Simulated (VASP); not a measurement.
Crystal: Na2Te.

```xyz
3
Lattice="0.0000 3.6391 3.6391 3.6391 0.0000 3.6391 3.6391 3.6391 0.0000" Properties=species:S:1:pos:R:3 pbc="T T T"
Te    0.0000    0.0000    0.0000
Na    1.8195    1.8195    1.8195
Na    5.4586    5.4586    5.4586
```

The cell was built by a generator and needn't be a form met in nature.

Base run:

```yaml
Program: VASP 6.6.1
Functional: HSE06
Potentials_or_basis: VASP PAW PBE potentials, release 64 (Te, Na_pv)
Cutoff: 520 eV
k_mesh: 4 × 4 × 4
Occupations: gaussian, width 0.01 eV
Spin: no spin polarisation
```

Its results: band gap on the k mesh 2.83 eV, direct; pressure 0.1 GPa.

Q: The run is repeated on the same cell with these changes: functional from HSE06 to PBE; further incar settings from ALGO = Normal; EDIFF = 1e-06; NBANDS = 17 to ALGO = Normal; EDIFF = 1e-07; NBANDS = 17. What comes out?

A: Band gap on the k mesh 2.08 eV, direct; pressure 0.5 GPa.

Caveats: spin-orbit coupling is left out, which moves the levels of the heavy elements; the PAW data sets were made with another functional, which shifts forces and pressure a little (some runs).

Wall times with 3 atoms in the input: PBE single point, 12 s; HSE06 single point, 7.1 min. They ran on one MPI rank of AMD EPYC 9R45 (Zen 5). Launch command: `mpirun -np 1 vasp_std > vasp.out`. This isn't a like-for-like benchmark. The hosts were shared, so the times are rough.
